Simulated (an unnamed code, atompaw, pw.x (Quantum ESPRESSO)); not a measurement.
# From atom to crystal: PAW (atompaw) potential for W (Z = 74)

| Property | Result |
| --- | --- |
| Element | W |
| Generator | atompaw 4.2.0.5 |
| Type | PAW |
| Functional | PBEsol |
| Relativity | scalar-relativistic |
| Frozen core | [Kr] 4d10 4f14 |
| Valence charge | 14 |
| Reference configuration | 5s2 5p6 5d5 6s1 6p0 |
| Partial waves | 5s (bound): rc 1.25 bohr; 6s (bound): rc 2.15 bohr; 5p (bound): rc 1.70 bohr; 6p (bound, empty): rc 1.80 bohr; 5d (bound): rc 2.15 bohr; 5d channel at 2.4 Ry: rc 2.15 bohr |
| Local potential | bessel scheme, radius 1.95 bohr |
| Core correction | smooth core density matched at 1.70 bohr |
| Augmentation charge | besselshape compensation charge, radius 2.00 bohr; PAW radius 2.15 bohr; waves and projectors: custom polynom2 7 10 vanderbiltortho |

Atomic tests: cutoffs needed: 25 Ry and 60 Ry (the cutoffs (Ry, on a coarse ladder) from which the occupation-weighted sum of valence levels, in a spherical-Bessel basis at the reference potential, stays within 10 and 1 mRy of its value at 400 Ry); ghost test: no extra level below or beside the all-electron valence levels (s, p, d, f tested) (spherical-Bessel basis up to 400 Ry, 20 bohr box); lowest eigenvalue of the overlap operator: 0.55 (s channel).

Crystal test: bcc W in pw.x 7.5, no spin, 15³ k-points, Fermi–Dirac smearing 0.01 Ry, cutoffs 75/750 Ry. The reference is all-electron LAPW (unnamed code) with the same functional, mesh and smearing; V0 and B0 come from Birch–Murnaghan fits to the pressures at five volumes. Errors are pseudo minus all-electron; Δ is the rms difference of the E(V) curves that follow from these fits, minima aligned, over ±6 % about the mean V0. Mesh and smearing are coarse, so the numbers serve the comparison and aren't converged zero-temperature values; the lattice is a test structure that the element need not adopt.

```csv
V (Å³/atom),P all-electron (GPa),P pseudo (GPa)
14.903,18.56,17.99
15.295,8.81,8.22
15.687,0.22,-0.37
16.079,-7.35,-7.93
16.471,-14.00,-14.57
```

All-electron: a0 = 3.155 Å (V0 = 15.70 Å³/atom), B0 = 321.1 GPa.

Pseudopotential: mean pressure error (GPa): -0.58; a0 (Å): 3.153; a0 error (%): -0.06; B0 error (%): +0.8; Δ (meV/atom): 2.0.

Q: At the middle volume, how do free energy and pressure move when the wave cutoff is lowered (ecutrho held at 750 Ry)?

A:

```csv
cutoff (Ry),shift of F (meV/atom),shift of P (GPa)
34,+23.6,-0.79
45,+13.1,-0.07
60,+3.3,-0.05
```

Input at the middle volume:

```
&control
  calculation='scf', prefix='x', pseudo_dir='./', outdir='./tmp', tstress=.true., disk_io='low'
/
&system
  ibrav=0, nat=1, ntyp=1, ecutwfc=75, ecutrho=750, nbnd=15,
  occupations='smearing', smearing='fd', degauss=0.01
/
&electrons
  conv_thr=1e-09, mixing_beta=0.4, electron_maxstep=70
/
ATOMIC_SPECIES
W 1.0 W.UPF
CELL_PARAMETERS angstrom
  -1.57698163 1.57698163 1.57698163
  1.57698163 -1.57698163 1.57698163
  1.57698163 1.57698163 -1.57698163
ATOMIC_POSITIONS crystal
W 0.0000 0.0000 0.0000
K_POINTS automatic
15 15 15 0 0 0
```

```bash
pw.x < W.scf.in > W.scf.out
```

Lines of the output:

```
Message from routine setup:
     using ibrav=0 with symmetry is DISCOURAGED, use correct ibrav instead
     lattice parameter (alat)  =       5.1616  a.u.
     unit-cell volume          =     105.8611 (a.u.)^3
     number of electrons       =        14.00
     number of Kohn-Sham states=           15
     kinetic-energy cutoff     =      75.0000  Ry
     charge density cutoff     =     750.0000  Ry
     scf convergence threshold =      1.0E-09
     Exchange-correlation= SLA PW PSX PSC
     number of k points=   120  Fermi-Dirac smearing, width (Ry)=  0.0100
     iteration #  1     ecut=    75.00 Ry     beta= 0.40
     total energy              =    -750.83475868 Ry
     estimated scf accuracy    <       0.11520189 Ry
     iteration #  2     ecut=    75.00 Ry     beta= 0.40
     total energy              =    -750.83510179 Ry
     estimated scf accuracy    <       0.01665409 Ry
     iteration #  3     ecut=    75.00 Ry     beta= 0.40
     total energy              =    -750.83681911 Ry
     estimated scf accuracy    <       0.00079406 Ry
     iteration #  4     ecut=    75.00 Ry     beta= 0.40
     total energy              =    -750.83686289 Ry
     estimated scf accuracy    <       0.00001320 Ry
     iteration #  5     ecut=    75.00 Ry     beta= 0.40
     total energy              =    -750.83686465 Ry
     estimated scf accuracy    <       0.00000639 Ry
     iteration #  6     ecut=    75.00 Ry     beta= 0.40
     total energy              =    -750.83686580 Ry
     estimated scf accuracy    <       0.00000002 Ry
     iteration #  7     ecut=    75.00 Ry     beta= 0.40
     total energy              =    -750.83686581 Ry
     estimated scf accuracy    <       0.00000001 Ry
     iteration #  8     ecut=    75.00 Ry     beta= 0.40
     the Fermi energy is    22.1737 ev
!    total energy              =    -750.83686581 Ry
     estimated scf accuracy    <          9.6E-12 Ry
     smearing contrib. (-TS)   =      -0.00218757 Ry
     The total energy is F=E-TS. E is the sum of the following terms:
     one-electron contribution =      -9.96015174 Ry
     hartree contribution      =      17.89692002 Ry
     xc contribution           =     -17.56457340 Ry
     ewald contribution        =    -119.67694376 Ry
     one-center paw contrib.   =    -621.52992937 Ry
     convergence has been achieved in   8 iterations
          total   stress  (Ry/bohr**3)                   (kbar)     P=       -3.70
```

The run at the middle volume (120 k-points, 8 iterations) took about 39 s on one core of a shared host (Intel(R) Xeon(R) Platinum 8259CL CPU @ 2.50GHz, 96 threads, 755 GiB, load 52).
